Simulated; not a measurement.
Level of theory: DFT PBE, scalar-relativistic, plane waves, PAW. All cells share a 420 eV cutoff and Γ-centred k meshes spaced about 0.3 Å⁻¹ or finer (0.25 for metals, 2π included). No spin polarisation.

Temperature and zero-point effects are left out.

Two relaxed structures of Si₃Cl₂:

A.

```cif
data_structure
_symmetry_space_group_name_H-M 'C222_1'
_symmetry_Int_Tables_number 20
_cell_length_a 9.2178
_cell_length_b 16.4880
_cell_length_c 5.6499
_cell_angle_alpha 90.000
_cell_angle_beta 90.000
_cell_angle_gamma 90.000
_cell_volume 858.69
loop_
_atom_site_label
_atom_site_type_symbol
_atom_site_symmetry_multiplicity
_atom_site_Wyckoff_symbol
_atom_site_fract_x
_atom_site_fract_y
_atom_site_fract_z
_atom_site_occupancy
Si1 Si 8 c 0.33063 0.04883 0.35814 1
Si2 Si 4 a 0.56030 0.00000 0.50000 1
Cl1 Cl 8 c 0.22441 0.15962 0.32380 1
```

B.

```cif
data_structure
_symmetry_space_group_name_H-M 'P-42_1m'
_symmetry_Int_Tables_number 113
_cell_length_a 5.9527
_cell_length_b 5.9527
_cell_length_c 5.5726
_cell_angle_alpha 90.000
_cell_angle_beta 90.000
_cell_angle_gamma 90.000
_cell_volume 197.46
loop_
_atom_site_label
_atom_site_type_symbol
_atom_site_symmetry_multiplicity
_atom_site_Wyckoff_symbol
_atom_site_fract_x
_atom_site_fract_y
_atom_site_fract_z
_atom_site_occupancy
Si1 Si 2 a 0.50000 0.50000 0.00000 1
Si2 Si 4 e 0.14666 0.64666 0.81574 1
Cl1 Cl 4 e 0.18791 0.68791 0.43908 1
```

Question: Which would you expect to be lower, and how large is the difference?

Answer: B is lower, by 94 meV/atom. A has space group C222_1 (No. 20), 42.9 Å³/atom and a gap of 1.40 eV on its mesh; B has space group P-42_1m (No. 113), 19.7 Å³/atom and a gap of 0.36 eV. Counting Cl atoms around Si (those within 1.25 times the shortest such distance or 1.15 times the sum of covalent radii; a plus sign parts nearer from farther groups; the shortest distance is added where it is long for a bond; a slash parts the counts of unlike sites), A has Si 1/2+2 from 3.8 Å and B has Si 1/4+4 from 3.3 Å. A holds Si–Si chains (shortest 2.27 Å); B holds Si–Si nets (shortest 2.47 Å). Both come from trial cells of a structure search.

Weakly bound directions are ill-defined at this level, which has no dispersion term (C222_1, P-42_1m), and this can change margins and order among such cells. Kohn–Sham gaps at this level usually fall short of measured ones. Small gaps are read on the mesh alone, and bands can cross between its points. With atoms moved at random, A and B came back.

B's advantage of 94 meV/atom doesn't come from a larger number of bonds. In both structures every Si is tetravalent: one site binds only Si, the other carries a single terminal Cl, and the ratio of Si–Si to Si–Cl bonds is the same. The difference therefore probably lies in ring strain. The chains of A are built from fused triangles and four-membered rings, whereas B is a chlorine-capped pentagonal net with less acute angles. B is not strain-free, since its Si–Si bonds are stretched and its all-silicon centres are flattened tetrahedra. The shorter 2.27 Å contact in A belongs to a triangle, where bent bonds are often short, and is no sign of greater stability.

The gaps follow the same connectivity. Si–Si σ states spread in two dimensions in B but are confined to a chain in A, and the longer bonds of B probably also reduce the σ–σ* splitting. The ordering says nothing about stability against disproportionation into silicon and SiCl₄, a familiar route for silicon subchlorides.

Wall-clock times, where recorded: PBE cell relaxation (2 runs, 10 atoms), 37 to 45 s each on one thread; PBE phonon run, 2.2 min on 3 threads. They ran on AMD EPYC 9R45 (Zen 5). Launch command of the longest: `dft run input.yaml --threads 3 --pin off --max-ram 7680MiB --backend cpu --events-out ev --progress --plain --runs-dir out`. The times give a sense of scale, and aren't a controlled comparison. The hosts were shared, and the program was a development build.
